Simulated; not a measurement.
Relaxing nickel (bcc)

The calculation used DFT, BLYP, plane waves (420 eV) with PAW, scalar-relativistic. The PAW files were generated under PBE, with cores re-solved for the functional.

k-point mesh 16×16×16, Fermi-Dirac smearing 0.1 eV, no spin polarisation. Cell and atoms relax.

Starting structure:

```yaml
crystal:
  lattice:
    - [-1.3984527048, 1.3984527048, 1.3984527048]
    - [1.3984527048, -1.3984527048, 1.3984527048]
    - [1.3984527048, 1.3984527048, -1.3984527048]
  atoms:
    - { symbol: Ni, position: [0.0, 0.0, 0.0] }
hamiltonian:
  xc: blyp
  pseudopotentials:
    kind: paw
    paw:
      Ni: "pseudopotentials/Ni.paw"
basis:
  ecutwfc: 420
  fft_grid_basis: typed
kpoints:
  mp_grid: { grid: [16, 16, 16], shift: [0, 0, 0] }
magnetization:
  spin_polarized: false
scf:
  occupations: { method: fermi_dirac, width: 0.1 }
relax:
  max_steps: 60
  f_tol: 0.01
  cell: {}
output:
  write_density: true
  write_potential: true
  elf: true
  volumetric_format: npy
```

Question: What cell does the relaxation end in?

Answer: Im-3m with a = 2.843 Å; 11.49 Å³ per atom against 10.94 at the start (5.0 %).

Question: How much energy does the relaxation gain?

Answer: 15.0 meV per atom.

Path of the relaxation (the plane waves are chosen anew near the end, which can shift the energy a little):

| step | E − E(final) (meV/atom) | V (Å³/atom) | P (GPa) | max force (eV/Å) |
| --- | --- | --- | --- | --- |
| 0 | 15.01 | 10.940 | 9.20 | 0.000 |
| 1 | 4.09 | 11.199 | 4.51 | 0.000 |
| 2 | 0.30 | 11.461 | 0.37 | 0.000 |
| 3 | 0.28 | 11.485 | 0.02 | 0.000 |
| 4 | 0.00 | 11.485 | 0.06 | 0.000 |
| 5 | 0.00 | 11.489 | 0.00 | 0.000 |
| 6 | 0.00 | 11.489 | 0.00 | 0.000 |

Spin polarisation is off here; a magnetic state may lie lower.

Time and hardware: the BLYP relaxation behind this needed 3.2 s of wall time on 2 threads of Intel Xeon 6975P-C (Granite Rapids). The command was `dft run input.yaml --threads 2 --pin off --max-ram 5120MiB --backend cpu --events-out ev --progress --plain --runs-dir out`. The host was shared, so the time is rough. The program was a development build.
